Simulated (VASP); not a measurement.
# CdSe: effective masses

CdSe, F-43m (no. 216), 2 atoms in the cell. R2SCAN, effective masses by finite differences; PAW potentials Cd, Se (PBE set).

Step in k (1/Å): 0.005.

## Input

INCAR.step1:
```
SYSTEM = CdSe
  ALGO = Normal
  EDIFF = 1E-8
  ENCUT = 750
  ISMEAR = 0
  KPAR = 2
  LASPH = .TRUE.
  LCHARG = .FALSE.
  LMIXTAU = .TRUE.
  LREAL = .FALSE.
  LWAVE = .TRUE.
  METAGGA = R2SCAN
  NBANDS = 16
  NELM = 120
  PREC = Accurate
  SIGMA = 0.02
```

INCAR.step2, as INCAR.step1 but for:
```
+ ISTART = 1
+ LORBIT = 10
```

INCAR.step3, as INCAR.step2 but for:
```
- LWAVE = .TRUE.
+ LWAVE = .FALSE.
```

KPOINTS:
```
Automatic mesh
0
Gamma
  11 11 11
  0 0 0
```

KPOINTS_OPT.step1:
```
path GXWKGLUWLK,UX
16
line-mode
reciprocal
 0.0000000000  0.0000000000  0.0000000000  G
 0.5000000000  0.0000000000  0.5000000000  X

 0.5000000000  0.0000000000  0.5000000000  X
 0.5000000000  0.2500000000  0.7500000000  W

 0.5000000000  0.2500000000  0.7500000000  W
 0.3750000000  0.3750000000  0.7500000000  K

 0.3750000000  0.3750000000  0.7500000000  K
 0.0000000000  0.0000000000  0.0000000000  G

 0.0000000000  0.0000000000  0.0000000000  G
 0.5000000000  0.5000000000  0.5000000000  L

 0.5000000000  0.5000000000  0.5000000000  L
 0.6250000000  0.2500000000  0.6250000000  U

 0.6250000000  0.2500000000  0.6250000000  U
 0.5000000000  0.2500000000  0.7500000000  W

 0.5000000000  0.2500000000  0.7500000000  W
 0.5000000000  0.5000000000  0.5000000000  L

 0.5000000000  0.5000000000  0.5000000000  L
 0.3750000000  0.3750000000  0.7500000000  K

 0.6250000000  0.2500000000  0.6250000000  U
 0.5000000000  0.0000000000  0.5000000000  X
```

KPOINTS_OPT.step2:
```
band edges and their surroundings
46
Reciprocal
  0.0000000000   0.0000000000   0.0000000000 1
  0.0000000000   0.0146594651   0.0146594651 1
 -0.0000000000  -0.0146594651  -0.0146594651 1
  0.0146594651   0.0000000000   0.0146594651 1
 -0.0146594651   0.0000000000  -0.0146594651 1
  0.0146594651   0.0146594651   0.0000000000 1
 -0.0146594651  -0.0146594651   0.0000000000 1
  0.0146594651   0.0146594651   0.0293189303 1
 -0.0146594651   0.0146594651   0.0000000000 1
  0.0146594651  -0.0146594651  -0.0000000000 1
 -0.0146594651  -0.0146594651  -0.0293189303 1
  0.0146594651   0.0293189303   0.0146594651 1
[... 25 lines left out ...]
 -0.0146594651  -0.0293189303  -0.0146594651 1
  0.0293189303   0.0146594651   0.0146594651 1
  0.0000000000  -0.0146594651   0.0146594651 1
 -0.0000000000   0.0146594651  -0.0146594651 1
 -0.0293189303  -0.0146594651  -0.0146594651 1
  0.0103658072   0.0103658072   0.0207316144 1
 -0.0103658072  -0.0103658072  -0.0207316144 1
  0.0169272923   0.0169272923   0.0169272923 1
 -0.0169272923  -0.0169272923  -0.0169272923 1
```

KPOINTS_OPT.step3:
```
band edges and their surroundings
46
Reciprocal
  0.0000000000   0.0000000000   0.0000000000 1
  0.0000000000   0.0024432442   0.0024432442 1
 -0.0000000000  -0.0024432442  -0.0024432442 1
  0.0024432442   0.0000000000   0.0024432442 1
 -0.0024432442   0.0000000000  -0.0024432442 1
  0.0024432442   0.0024432442   0.0000000000 1
 -0.0024432442  -0.0024432442   0.0000000000 1
  0.0024432442   0.0024432442   0.0048864884 1
 -0.0024432442   0.0024432442   0.0000000000 1
  0.0024432442  -0.0024432442  -0.0000000000 1
 -0.0024432442  -0.0024432442  -0.0048864884 1
  0.0024432442   0.0048864884   0.0024432442 1
[... 25 lines left out ...]
 -0.0024432442  -0.0048864884  -0.0024432442 1
  0.0048864884   0.0024432442   0.0024432442 1
  0.0000000000  -0.0024432442   0.0024432442 1
 -0.0000000000   0.0024432442  -0.0024432442 1
 -0.0048864884  -0.0024432442  -0.0024432442 1
  0.0017276345   0.0017276345   0.0034552691 1
 -0.0017276345  -0.0017276345  -0.0034552691 1
  0.0028212154   0.0028212154   0.0028212154 1
 -0.0028212154  -0.0028212154  -0.0028212154 1
```

POSCAR:
```
CdSe
1.0
    0.0000000000      3.0702711986      3.0702711986
    3.0702711986      0.0000000000      3.0702711986
    3.0702711986      3.0702711986      0.0000000000
Cd Se
1 1
Direct
    0.0000000000      0.0000000000      0.0000000000
    0.2500000000      0.2500000000      0.2500000000
```

Commands (each step's output is kept before the next begins):
```
cat potpaw_PBE.64/Cd/POTCAR potpaw_PBE.64/Se/POTCAR > POTCAR
cp INCAR.step1 INCAR
cp KPOINTS_OPT.step1 KPOINTS_OPT
mpirun -np 2 vasp_std > vasp.out
cp INCAR.step2 INCAR
cp KPOINTS_OPT.step2 KPOINTS_OPT
mpirun -np 2 vasp_std > vasp.out
cp INCAR.step3 INCAR
cp KPOINTS_OPT.step3 KPOINTS_OPT
mpirun -np 2 vasp_std > vasp.out
```

## Result

- Electron density-of-states mass, one valley: 0.091
- Gap between the edges (eV): 1.02

Hole masses (free-electron masses) by Cartesian direction:

| Band | From the edge (eV) | x | y | z | 110 | 111 |
|---|---|---|---|---|---|---|
| 9 | 0.000 | 0.699 | 0.699 | 0.699 | 3.142 | 1.449 |
| 8 | 0.000 | 0.699 | 0.699 | 0.699 | 0.699 | 1.455 |
| 7 | 0.000 | 0.096 | 0.096 | 0.096 | 0.087 | 0.084 |

Electron masses (free-electron masses) by Cartesian direction:

| Band | From the edge (eV) | x | y | z | 110 | 111 |
|---|---|---|---|---|---|---|
| 10 | 0.000 | 0.091 | 0.091 | 0.091 | 0.091 | 0.091 |

The valence top lies at (0, 0, 0) in units of the reciprocal lattice, where 3 bands meet.

The conduction bottom lies at (0, 0, 0) in units of the reciprocal lattice; its principal masses are 0.091, 0.091, 0.091.

Limits: very small steps in k measure the noise of the levels more than their curvature; spin-orbit coupling is left out, which splits the bands that meet at the valence top and changes their masses; spin-orbit coupling is left out, which changes bands, gaps and masses where heavy elements take part.

VASP 6.6.1 took 649 s on 2 cores (Intel Xeon Platinum 8488C (Sapphire Rapids)), a shared host.
